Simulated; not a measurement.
A plane-wave DFT run (scalar-relativistic PAW potentials unless the input names others): input and command.

```yaml
crystal:
  lattice:
    - [3.7151887087, 0.0, 0.0]
    - [-1.8575943543, 3.2174478016, 0.0]
    - [0.0, 0.0, 3.9209961529]
  atoms:
    - { symbol: Ga, position: [0.0, 0.0, 0.0] }
    - { symbol: F, position: [0.0, 0.0, 0.5] }
    - { symbol: F, position: [0.3333333333, 0.6666666667, 0.0] }
    - { symbol: F, position: [0.6666666667, 0.3333333333, 0.0] }
basis:
  ecutwfc: 420
kpoints:
  mp_grid: { grid: [12, 12, 8], shift: [0.5, 0.5, 0.5] }
hamiltonian:
  xc: pbe
  dispersion: d3bjatm
scf:
  occupations: { method: fermi_dirac, width: 0.01 }
output:
  forces: true
  eigenvalues: true
  stress: true
relax:
  adjacent_minimum: "off"
  f_tol: 0.01
  max_steps: 80
  cell: { stress_tol: 0.05 }
```

```bash
dft run input.yaml --threads 1 --pin off --max-ram 2560MiB --backend cpu --events-out ev --progress --plain --runs-dir out
```

Abridged log:
```
Warning: crystal.symmetry: narrowed to the stabiliser of the k-point mesh — unitary ops 24 → 8; excluded 16 operations that carry a point of the 12×12×8 mesh (shift [0.5, 0.5, 0.5]) off the mesh (the run samples exactly the mesh kpoints.mp_grid names, as under crystal.symmetry.detect: false, and its converged state has the mesh's symmetry, not the crystal's; ε∞, the Born charges and the force constants of a linear response (`dielectric:` by the response, `phonons.method: dfpt`) are averaged over those of the crystal's operations that the state keeps within a tolerance, where `mesh_tensors`, `u ...
Basis set: ecut = 420 eV, 925 PW (Γ), exchange–correlation on 50×50×54 points (8 copies of the dense FFT grid, shifted against one another)
Bands: 21, of which v1, the nominal top of the filled ones, is band 17 counted from 1 (16 counted from 0)
Symmetry: 8 space group operations
k-points: 168 of 1152
SCF iter   1: F=—  HF=-6208.891921 eV  |F-HF|=—  |Δ(HF+E_count)|=         —  Δρ=3.77e-3  dr2=6.41e-3  ethr=1.77e-3  ⟨swp⟩=5.9  Hψ=15252  notcnv=0
SCF iter   2: F=—  HF=-6208.891317 eV  |F-HF|=—  |Δ(HF+E_count)|=   6.03e-4  Δρ=2.18e-3  dr2=1.31e-3  ethr=1.89e-5  ⟨swp⟩=2.1  Hψ=7045  notcnv=0
SCF iter   3: F=—  HF=-6208.891142 eV  |F-HF|=—  |Δ(HF+E_count)|=   1.75e-4  Δρ=8.15e-4  dr2=4.04e-4  ethr=3.87e-6  ⟨swp⟩=3.0  Hψ=6991  notcnv=0
SCF iter   4: F=—  HF=-6208.891040 eV  |F-HF|=—  |Δ(HF+E_count)|=   1.03e-4  Δρ=1.81e-4  dr2=1.67e-5  ethr=1.19e-6  ⟨swp⟩=2.7  Hψ=6560  notcnv=0
SCF iter   5: F=—  HF=-6208.890734 eV  |F-HF|=—  |Δ(HF+E_count)|=   3.06e-4  Δρ=1.17e-4  dr2=4.89e-6  ethr=4.90e-8  ⟨swp⟩=2.0  Hψ=6344  notcnv=0
SCF iter   6: F=—  HF=-6208.890734 eV  |F-HF|=—  |Δ(HF+E_count)|=   1.43e-7  Δρ=2.47e-5  dr2=2.94e-7  ethr=1.44e-8  ⟨swp⟩=2.0  Hψ=6080  notcnv=0
SCF iter   7: F=-6208.890734 eV  HF=-6208.890734 eV  |F-HF|=3.47e-8  |Δ(HF+E_count)|=   2.91e-7  Δρ=7.16e-6  dr2=2.83e-8  ethr=2.94e-10  ⟨swp⟩=5.0  Hψ=15139  notcnv=0
SCF 1 converged in 7 iterations: F = -6208.890734 eV  dr2 = 2.83e-8
relax step   1: F+E_penalty+E_count = -6208.89073428 eV  Δ(F+E_penalty+E_count) = +0.000e0 eV  max|allowed force component| = 2.415e-6 eV/Å  Δτ_max = 0.0000 Å  P = -3.317 GPa  Ω = 46.869 Å³  (7 SCF iters, dr2 threshold 1.00e-7 eV, accepted)
Crystal: 4 atoms, lattice volume = 46.186 Å³
Basis set: ecut = 420 eV, 901 PW (Γ), exchange–correlation on 50×50×54 points (8 copies of the dense FFT grid, shifted against one another)
Initial density: handed on by an earlier stage of this run
Initial wavefunctions: those handed on with the density
SCF iter   1: F=—  HF=-6208.943661 eV  |F-HF|=—  |Δ(HF+E_count)|=         —  Δρ=2.42e-3  dr2=2.05e-3  ethr=6.08e-6  ⟨swp⟩=2.0  Hψ=19880  notcnv=0
   ...
SCF iter   4: F=-6208.968293 eV  HF=-6208.968293 eV  |F-HF|=3.07e-9  |Δ(HF+E_count)|=   2.86e-7  Δρ=1.45e-5  dr2=9.47e-8  ethr=1.18e-9  ⟨swp⟩=5.0  Hψ=15275  notcnv=0
SCF 6 converged in 4 iterations: F = -6208.968293 eV  dr2 = 9.47e-8
relax step   6: F+E_penalty+E_count = -6208.96829294 eV  Δ(F+E_penalty+E_count) = -4.018e-4 eV  max|allowed force component| = 2.855e-5 eV/Å  Δτ_max = 0.0000 Å  P = -0.002 GPa  Ω = 45.449 Å³  energy of the carried Pulay correction = +3.106e-4 eV  (4 SCF iters, dr2 threshold 4.00e-7 eV, accepted)
SCF iter   1: F=—  HF=-6208.968338 eV  |F-HF|=—  |Δ(HF+E_count)|=         —  Δρ=2.45e-5  dr2=1.33e-7  ethr=9.58e-8  ⟨swp⟩=3.0  Hψ=24375  notcnv=0
SCF iter   2: F=—  HF=-6208.967986 eV  |F-HF|=—  |Δ(HF+E_count)|=   3.51e-4  Δρ=1.82e-5  dr2=7.22e-8  ethr=3.93e-10  ⟨swp⟩=2.5  Hψ=6489  notcnv=0
SCF iter   3: F=—  HF=-6208.967986 eV  |F-HF|=—  |Δ(HF+E_count)|=   1.68e-8  Δρ=7.68e-6  dr2=2.38e-8  ethr=2.12e-10  ⟨swp⟩=2.0  Hψ=5950  notcnv=0
SCF iter   4: F=—  HF=-6208.967986 eV  |F-HF|=—  |Δ(HF+E_count)|=   6.98e-9  Δρ=2.57e-6  dr2=3.42e-9  ethr=7.01e-11  ⟨swp⟩=2.2  Hψ=4751  notcnv=0
SCF iter   5: F=—  HF=-6208.967986 eV  |F-HF|=—  |Δ(HF+E_count)|=   1.02e-9  Δρ=1.57e-6  dr2=6.70e-10  ethr=1.01e-11  ⟨swp⟩=2.0  Hψ=4675  notcnv=0
SCF iter   6: F=—  HF=-6208.967986 eV  |F-HF|=—  |Δ(HF+E_count)|=  4.99e-10  Δρ=8.46e-7  dr2=1.84e-10  ethr=1.97e-12  ⟨swp⟩=2.0  Hψ=6077  notcnv=0
SCF iter   7: F=-6208.967986 eV  HF=-6208.967986 eV  |F-HF|=1.82e-12  |Δ(HF+E_count)|=  1.09e-11  Δρ=1.29e-7  dr2=3.97e-12  ethr=1.00e-12  ⟨swp⟩=2.3  Hψ=14357  notcnv=0
SCF 7 converged in 7 iterations: F = -6208.967986 eV  dr2 = 3.97e-12
SCF converged after 7 iterations
Free energy (F): -6208.967986 eV
Harris-Foulkes:  -6208.967986 eV  (|F-HF|=1.82e-12)
Internal energy: -6208.967986 eV  (E = F + TS)
E sigma→0 (E₀):  -6208.967986 eV
Fermi energy:    4.681495 eV
  E_disp       = -0.398239  (pairwise vdW)
--- Forces (eV/Å), atoms counted from 1 ---
  atom   1  Ga     0.00000000     0.00000000     0.00000000
  atom   2  F      0.00000000     0.00000000     0.00000000
  atom   3  F      0.00002872    -0.00001658     0.00000000
  atom   4  F     -0.00002872     0.00001658     0.00000000
--- Stress (GPa, compression-positive) ---
       -0.008365       0.000143       0.000000
        0.000143      -0.008200       0.000000
        0.000000       0.000000      -0.014730
  P = ⅓ Tr σ = -0.0104 GPa (-0.104 kbar)
--- Relaxed structure (5 steps of the walk, 5 accepted, 2 SCFs on fresh bases) ---
  F+E_penalty+E_count = -6208.96798630 eV   max|allowed force component| = 2.872e-5 eV/Å   (the final SCF, on the basis selected at the relaxed cell)
  cell:  # Å, volume = 45.4486 Å³
    - [3.73650336, 4.44272990e-6, 0.0]
    - [-1.86824783, 3.23590905, 0.0]
    - [0.0, 0.0, 3.75887674]
  atoms:
    - { symbol: Ga, position: [0.0, 0.0, 0.0] }
    - { symbol: F, position: [0.0, 0.0, 0.49999999] }
    - { symbol: F, position: [0.33333292, 0.66666707, 0.0] }
    - { symbol: F, position: [0.66666707, 0.33333292, 0.0] }
```

Apart from outputs and empty bands, the input differs from a reference run on usual settings in hamiltonian.dispersion: not typed → "d3bjatm"; scf.occupations.method: "gaussian" → "fermi_dirac"; scf.occupations.width: 0.02 → 0.01; kpoints.mp_grid.shift: not typed → [0.5, 0.5, 0.5]. The reference, at the same start, ended its own course with a relaxed volume of 11.49 Å³/atom, pressure -0.01 GPa, largest force 0.000 eV/Å, gap on the mesh 1.79 eV. This run converged in 43 SCF iterations over all its steps (reference: 45) with an energy at zero smearing 98.99 meV/atom below the reference's (the Hamiltonian itself differs), a relaxed volume of 11.36 Å³/atom, pressure -0.01 GPa, largest force 0.000 eV/Å, gap on the mesh 2.09 eV.

It took 32 s on 1 thread of Intel(R) Xeon(R) 6975P-C (Granite Rapids), with other jobs on the host, peak memory 0.45 GiB.